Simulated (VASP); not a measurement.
Input of a VASP 6.6.1 run:

File INCAR:

```
SYSTEM = CdF
PREC     = Accurate       ! precision mode
ENCUT    = 520            ! plane-wave cutoff, eV
EDIFF    = 1E-7           ! SCF threshold, eV
ISMEAR   = -1             ! smearing method
SIGMA    = 0.05           ! smearing width, eV
LREAL    = .False.        ! projectors in reciprocal space
LASPH    = .True.         ! aspherical terms in the spheres
NELM     = 80             ! most SCF steps
ALGO     = Normal         ! electronic algorithm
ISIF     = 2              ! what is computed and relaxed
LWAVE    = .False.        ! write WAVECAR
LCHARG   = .True.         ! write CHGCAR
GGA      = PE             ! functional
LELF     = .True.         ! ELF
LVHAR    = .True.       
NBANDS   = 16             ! bands
```

Contents of KPOINTS:

```
Automatic mesh
0
Gamma
  10 10 10
  0 0 0
```

Contents of POSCAR:

```
CdF
1.0
    1.5993000000      0.9233600000      3.6943200000
   -1.5993000000      0.9233600000      3.6943200000
    0.0000000000     -1.8467100000      3.6943200000
Cd F
1 1
Direct
    0.5018040000      0.4920240000      0.5001890000
   -0.0094830000      0.0055440000     -0.0031200000
```

Potentials or basis: VASP PAW PBE potentials, release 64 (Cd, F).

Launch:

```console
$ cat potpaw_PBE.64/Cd/POTCAR potpaw_PBE.64/F/POTCAR > POTCAR
$ mpirun -np 1 vasp_std > vasp.out
```

(1) What does it give for the pressure?

(2) Estimate the band gap on the k mesh.

## Answers

(1) 0.1 GPa.

(2) none (metal or under the smearing width).

Caveat: an odd number of electrons without spin polarisation forces a metal; a magnetic or distorted state may lie lower.

The PBE single point behind this (2 atoms in its input) needed 4.1 min (wall time) on one MPI rank of Intel Xeon Platinum 8488C (Sapphire Rapids). The host was shared with other jobs.
